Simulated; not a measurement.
Si started on a Li site in rocksalt LiF, 64 atoms, charge +2

All numbers come from an electronic-structure code (PAW, plane waves, no spin–orbit coupling) at the single k point (¼, ¼, ¼) without its symmetry partners. The atoms were relaxed with PBEsol in a fixed cell; other functionals are single points on those atoms unless said otherwise. The valence top and gap of the host come from its small cell on a dense mesh, with the band extrema sought between the mesh points, lined up by the mean potential, PBEsol gap 9.05 eV, HSE06 gap 11.54 eV. The charge correction uses an assumed dielectric constant of 9.0.

Relaxed structure:

```yaml
crystal:
  lattice:
    - [8.01519, 0.00000, 0.00000]
    - [0.00000, 8.01519, 0.00000]
    - [0.00000, 0.00000, 8.01519]
  atoms:
    - { symbol: F, position: [0.25211, 0.99896, 0.00110] }
    - { symbol: F, position: [0.25327, 0.00141, 0.50087] }
    - { symbol: F, position: [0.25332, 0.49920, 0.99880] }
    - { symbol: F, position: [0.24625, 0.49143, 0.50825] }
    - { symbol: F, position: [0.74885, 0.99965, 0.00042] }
    - { symbol: F, position: [0.74760, 0.00231, 0.50089] }
    - { symbol: F, position: [0.74749, 0.49916, 0.99788] }
    - { symbol: F, position: [0.72150, 0.49795, 0.50189] }
    - { symbol: F, position: [0.00011, 0.25089, 0.00043] }
    - { symbol: F, position: [0.99738, 0.25209, 0.50091] }
    - { symbol: F, position: [0.00078, 0.74764, 0.00110] }
    - { symbol: F, position: [0.99828, 0.74650, 0.50087] }
    - { symbol: F, position: [0.50058, 0.25224, 0.99789] }
    - { symbol: F, position: [0.50185, 0.27819, 0.50193] }
    - { symbol: F, position: [0.50053, 0.74642, 0.99876] }
    - { symbol: F, position: [0.50838, 0.75319, 0.50819] }
    - { symbol: F, position: [0.00079, 0.99898, 0.25240] }
    - { symbol: F, position: [0.00010, 0.99963, 0.74921] }
    - { symbol: F, position: [0.99830, 0.49919, 0.25356] }
    - { symbol: F, position: [0.99738, 0.49917, 0.74798] }
    - { symbol: F, position: [0.50055, 0.00143, 0.25356] }
    - { symbol: F, position: [0.50058, 0.00229, 0.74794] }
    - { symbol: F, position: [0.50830, 0.49160, 0.24805] }
    - { symbol: F, position: [0.50192, 0.49783, 0.72205] }
    - { symbol: F, position: [0.25263, 0.25144, 0.25290] }
    - { symbol: F, position: [0.25289, 0.25059, 0.74949] }
    - { symbol: F, position: [0.25422, 0.74554, 0.25453] }
    - { symbol: F, position: [0.25262, 0.74711, 0.74859] }
    - { symbol: F, position: [0.74916, 0.25058, 0.25318] }
    - { symbol: F, position: [0.74699, 0.25273, 0.74732] }
    - { symbol: F, position: [0.74834, 0.74716, 0.25286] }
    - { symbol: F, position: [0.74912, 0.74687, 0.74948] }
    - { symbol: Li, position: [0.00108, 0.99868, 0.00133] }
    - { symbol: Li, position: [0.00132, 0.99843, 0.50032] }
    - { symbol: Li, position: [0.00136, 0.49979, 0.00154] }
    - { symbol: Li, position: [0.00501, 0.50035, 0.49979] }
    - { symbol: Li, position: [0.49995, 0.99839, 0.00156] }
    - { symbol: Li, position: [0.49936, 0.99467, 0.49976] }
    - { symbol: Li, position: [0.49937, 0.50036, 0.00550] }
    - { symbol: Li, position: [0.24689, 0.24656, 0.00047] }
    - { symbol: Li, position: [0.23186, 0.23912, 0.50082] }
    - { symbol: Li, position: [0.24816, 0.75159, 0.00068] }
    - { symbol: Li, position: [0.23977, 0.75987, 0.50130] }
    - { symbol: Li, position: [0.75377, 0.24599, 0.00018] }
    - { symbol: Li, position: [0.76644, 0.23325, 0.49986] }
    - { symbol: Li, position: [0.75320, 0.75288, 0.00051] }
    - { symbol: Li, position: [0.76067, 0.76789, 0.50082] }
    - { symbol: Li, position: [0.24810, 0.99942, 0.24848] }
    - { symbol: Li, position: [0.24692, 0.99956, 0.75350] }
    - { symbol: Li, position: [0.23943, 0.49875, 0.24027] }
    - { symbol: Li, position: [0.23206, 0.49925, 0.76089] }
    - { symbol: Li, position: [0.75326, 0.99959, 0.24721] }
    - { symbol: Li, position: [0.75372, 0.99984, 0.75406] }
    - { symbol: Li, position: [0.76096, 0.49926, 0.23225] }
    - { symbol: Li, position: [0.76628, 0.50026, 0.76684] }
    - { symbol: Li, position: [0.00017, 0.24650, 0.24722] }
    - { symbol: Li, position: [0.99987, 0.24602, 0.75405] }
    - { symbol: Li, position: [0.00033, 0.75166, 0.24847] }
    - { symbol: Li, position: [0.00016, 0.75283, 0.75353] }
    - { symbol: Li, position: [0.50048, 0.23879, 0.23228] }
    - { symbol: Li, position: [0.49950, 0.23344, 0.76680] }
    - { symbol: Li, position: [0.50099, 0.76026, 0.24019] }
    - { symbol: Li, position: [0.50050, 0.76766, 0.76094] }
    - { symbol: Si, position: [0.50169, 0.49807, 0.50170] }
```

Chemical potentials μ are those of reference phases of the elements at zero temperature by the same functional (the usual solids, diamond for C, grey Sn, and the molecules H2, N2, O2, F2, Cl2, Br2 and S8).

| functional | E(defect) − E(host) − Σ nμ + q·E_VBM (eV) | monopole (eV) | alignment (eV) | formation energy at E_F = VBM (eV) | moment (μB) | wall time, shared host |
| --- | --- | --- | --- | --- | --- | --- |
| PBEsol | -3.99 | 1.13 | 0.31 | -2.55 | 1.0 | 24 s on NVIDIA H100 (relaxation) |
| HSE06 | -6.51 | 1.13 | 0.33 | -5.05 | 1.0 | 57 s on NVIDIA H100 |

Problem. How does the monopole term follow by hand for this cubic cell?

Solution. q²·α·e²/(4πε₀)/(2εL) with the Madelung constant α = 2.837 and e²/4πε₀ = 14.40 eV·Å: 4 × 2.837 × 14.40 / (2 × 9.0 × 8.015) = 1.13 eV.

HSE06 one-electron levels near the gap (the ten most localised at most), from the host's valence top, not corrected for the charge's images:

| level (eV) | spin | filling | atoms sharing it | element of the atom with most weight |
| --- | --- | --- | --- | --- |
| 5.80 | up | 1.00 | 4.3 | Si |
| 8.37 | down | 0.00 | 4.8 | Si |
| 11.73 | up | 0.00 | 16.1 | Si |

All elements are taken at their own reference at once; growth conditions shift these energies, within the limits that competing phases set.

One k point and a cell of this size can leave errors of several tenths of an eV in such numbers.
